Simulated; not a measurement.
Level of theory: DFT PBE, scalar-relativistic, plane waves, PAW. All cells share a 420 eV cutoff and Γ-centred k meshes spaced about 0.3 Å⁻¹ or finer (0.25 for metals, 2π included). No spin polarisation in the final relaxations.

Temperature and zero-point effects are left out. All come from trial cells, and lower structures may exist.

Task: These unrelaxed guesses for Sn4AsSe are each relaxed within their symmetry. Order them by the energy at which they end, lowest first.
A.

```
CELL_PARAMETERS angstrom
4.15000 0.00000 0.00000
-2.07500 3.59401 0.00000
0.00000 0.00000 10.50000
ATOMIC_POSITIONS crystal
Sn 0.66667 0.33333 0.34800
Sn 0.33333 0.66667 0.65200
Sn 0.66667 0.33333 0.84300
Sn 0.33333 0.66667 0.15700
As 0.00000 0.00000 0.00000
Se 0.00000 0.00000 0.50000
```

B.

```
CELL_PARAMETERS angstrom
3.74653 0.00000 0.00000
0.00000 3.74653 0.00000
0.00000 0.00000 10.92787
ATOMIC_POSITIONS crystal
Sn 0.50000 0.50000 0.24333
Sn 0.00000 0.00000 0.74408
Sn 0.50000 0.50000 0.91825
Sn 0.00000 0.00000 0.07552
As 0.50000 0.50000 0.64672
Se 0.00000 0.00000 0.37210
```

C.

```
CELL_PARAMETERS angstrom
4.15000 0.00000 0.00000
-2.07500 3.59401 0.00000
0.00000 0.00000 10.50000
ATOMIC_POSITIONS crystal
Sn 0.00000 0.00000 0.00000
Sn 0.66667 0.33333 0.32000
Sn 0.33333 0.66667 0.63500
Sn 0.66667 0.33333 0.82000
As 0.33333 0.66667 0.15500
Se 0.00000 0.00000 0.47500
```

D.

```
CELL_PARAMETERS angstrom
4.50000 0.00000 0.00000
0.00000 4.50000 0.00000
0.00000 0.00000 7.73000
ATOMIC_POSITIONS crystal
Sn 0.00000 0.50000 0.00000
Sn 0.00000 0.00000 0.27000
Sn 0.50000 0.00000 0.00000
Sn 0.50000 0.50000 0.73000
As 0.00000 0.00000 0.70000
Se 0.50000 0.50000 0.30000
```

Result: B (ends in P4mm, 0 meV/atom), C (ends in P3m1, 14 meV/atom), A (ends in P-3m1, 34 meV/atom), D (ends in P4mm, 73 meV/atom).

For metals, differences of a few meV/atom aren't resolved. In P4mm at 27.1 Å³/atom, P3m1, P-3m1, P4mm at 27.0 Å³/atom an odd number of electrons in the primitive cell allows no gap without spin; a larger cell or a magnetic state could open one. A magnetic state wasn't ruled out in cells without spin, among them P4mm at 27.1 Å³/atom, P3m1, P-3m1, P4mm at 27.0 Å³/atom. Cells relaxed within their symmetry can be saddle points; a later kick test found a lower structure for Sn4AsSe P4mm. Some candidate types were left out of the draw beforehand, so a known form may be missing.

Time and hardware: 8 of the runs behind this (PBE cell relaxation; inputs of 6 atoms) took 21 s to 6.5 min of wall time each (median 2.5 min), on one thread of Arm Neoverse V2. Launch command: `dft run input.yaml --threads 1 --pin off --max-ram 2560MiB --backend cpu --events-out ev --progress --plain --runs-dir out`. The hosts were shared, so the times are rough. The program was a development build.
